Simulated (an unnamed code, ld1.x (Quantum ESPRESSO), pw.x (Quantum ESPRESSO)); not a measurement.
**Equation-of-state test of one PAW potential (iodine)**

iodine (I), PAW, made with ld1.x (Quantum ESPRESSO) 7.5 (PBE, scalar-relativistic). Core [Kr], reference 4d10 5s1.75 5p5.25. Waves: 5s (bound): rcut 1.65, rcutus 2.00 bohr; 5s channel at -0.65 Ry: rcut 1.65, rcutus 2.00 bohr; 5p (bound): rcut 1.50, rcutus 1.85 bohr; 5p channel at 0.05 Ry: rcut 1.50, rcutus 1.85 bohr; 4d (bound): rcut 1.15, rcutus 1.55 bohr; 4d channel at -0.9 Ry: rcut 1.15, rcutus 1.55 bohr. Local part: all-electron potential smoothed inside 1.70 bohr (lloc = -2). Core correction: a·sin(br)/r model core inside 1.20 bohr. Augmentation charge: BESSEL, radius 1.20 bohr.

Atomic tests: cutoffs needed: 60 Ry and 110 Ry (the cutoffs (Ry, on a coarse ladder) from which the occupation-weighted sum of valence levels, in a spherical-Bessel basis at the reference potential, stays within 10 and 1 mRy of its value at 400 Ry); ghost test: no extra level below or beside the all-electron valence levels (s, p, d, f tested) (spherical-Bessel basis up to 400 Ry, 20 bohr box); largest excitation error: -14 meV (all-electron minus pseudo) for 4d9 5s2 5p6, out of 7 test configurations.

Crystal test: fcc I in pw.x 7.5, no spin, 11³ k-points, Fermi–Dirac smearing 0.01 Ry, cutoffs 135/900 Ry. The reference is all-electron LAPW (unnamed code) with the same functional, mesh and smearing; V0 and B0 come from Birch–Murnaghan fits to the pressures at five volumes. Errors are pseudo minus all-electron; Δ is the rms difference of the E(V) curves that follow from these fits, minima aligned, over ±6 % about the mean V0. Mesh and smearing are coarse, so the numbers serve the comparison and aren't converged zero-temperature values; the lattice is a test structure that the element need not adopt.

All-electron: a0 = 5.223 Å (V0 = 35.62 Å³/atom), B0 = 21.2 GPa.

**Question.** How far does the potential miss the all-electron equation of state?

**Answer.** mean pressure error (GPa): +0.13; a0 (Å): 5.233; a0 error (%): +0.20; B0 error (%): -0.6; Δ (meV/atom): 1.0.

| V (Å³/atom) | P all-electron (GPa) | P pseudo (GPa) |
| --- | --- | --- |
| 33.908 | 1.20 | 1.36 |
| 34.801 | 0.53 | 0.67 |
| 35.693 | -0.05 | 0.08 |
| 36.585 | -0.53 | -0.42 |
| 37.478 | -0.93 | -0.83 |

**Question.** At the middle volume, how do free energy and pressure move when the wave cutoff is lowered (ecutrho held at 900 Ry)?

**Answer.**

```csv
cutoff (Ry),shift of F (meV/atom),shift of P (GPa)
61,+134.1,-1.51
81,+17.6,-0.11
108,+5.0,-0.19
```

Input at the middle volume:

```
&control
  calculation='scf', prefix='x', pseudo_dir='./', outdir='./tmp', tstress=.true., disk_io='low'
/
&system
  ibrav=0, nat=1, ntyp=1, ecutwfc=135, ecutrho=900, nbnd=17,
  occupations='smearing', smearing='fd', degauss=0.01
/
&electrons
  conv_thr=1e-09, mixing_beta=0.4, electron_maxstep=70
/
ATOMIC_SPECIES
I 1.0 I.UPF
CELL_PARAMETERS angstrom
  0.00000000 2.61327042 2.61327042
  2.61327042 0.00000000 2.61327042
  2.61327042 2.61327042 0.00000000
ATOMIC_POSITIONS crystal
I 0.0000 0.0000 0.0000
K_POINTS automatic
11 11 11 0 0 0
```

```bash
pw.x < I.scf.in > I.scf.out
```

Lines of the output:

```
Message from routine setup:
     using ibrav=0 with symmetry is DISCOURAGED, use correct ibrav instead
     lattice parameter (alat)  =       6.9839  a.u.
     unit-cell volume          =     240.8683 (a.u.)^3
     number of electrons       =        17.00
     number of Kohn-Sham states=           17
     kinetic-energy cutoff     =     135.0000  Ry
     charge density cutoff     =     900.0000  Ry
     scf convergence threshold =      1.0E-09
     Exchange-correlation= SLA  PW   PBX  PBC
     number of k points=    56  Fermi-Dirac smearing, width (Ry)=  0.0100
     iteration #  1     ecut=   135.00 Ry     beta= 0.40
     c_bands:  1 eigenvalues not converged
     c_bands:  1 eigenvalues not converged
     total energy              =    -551.29280144 Ry
     estimated scf accuracy    <       0.00125227 Ry
     iteration #  2     ecut=   135.00 Ry     beta= 0.40
     total energy              =    -551.29275351 Ry
     estimated scf accuracy    <       0.00042663 Ry
     iteration #  3     ecut=   135.00 Ry     beta= 0.40
     total energy              =    -551.29280312 Ry
     estimated scf accuracy    <       0.00002367 Ry
     iteration #  4     ecut=   135.00 Ry     beta= 0.40
     total energy              =    -551.29281968 Ry
     estimated scf accuracy    <       0.00000311 Ry
     iteration #  5     ecut=   135.00 Ry     beta= 0.40
     total energy              =    -551.29281701 Ry
     estimated scf accuracy    <       0.00000751 Ry
     iteration #  6     ecut=   135.00 Ry     beta= 0.40
     total energy              =    -551.29281804 Ry
     estimated scf accuracy    <       0.00000044 Ry
     iteration #  7     ecut=   135.00 Ry     beta= 0.40
     total energy              =    -551.29281805 Ry
     estimated scf accuracy    <       0.00000007 Ry
     iteration #  8     ecut=   135.00 Ry     beta= 0.40
     the Fermi energy is     7.1330 ev
!    total energy              =    -551.29281811 Ry
     estimated scf accuracy    <          7.2E-10 Ry
     smearing contrib. (-TS)   =      -0.00699706 Ry
     The total energy is F=E-TS. E is the sum of the following terms:
     one-electron contribution =    -122.97307613 Ry
     hartree contribution      =      65.78778298 Ry
     xc contribution           =     -30.78742056 Ry
     ewald contribution        =    -134.15624772 Ry
     one-center paw contrib.   =    -329.15685961 Ry
     convergence has been achieved in   8 iterations
          total   stress  (Ry/bohr**3)                   (kbar)     P=        0.79
```

The run at the middle volume (56 k-points, 8 iterations) took about 6 min on one core of a shared host (Neoverse-N1, 64 threads, 124 GiB, load 55).
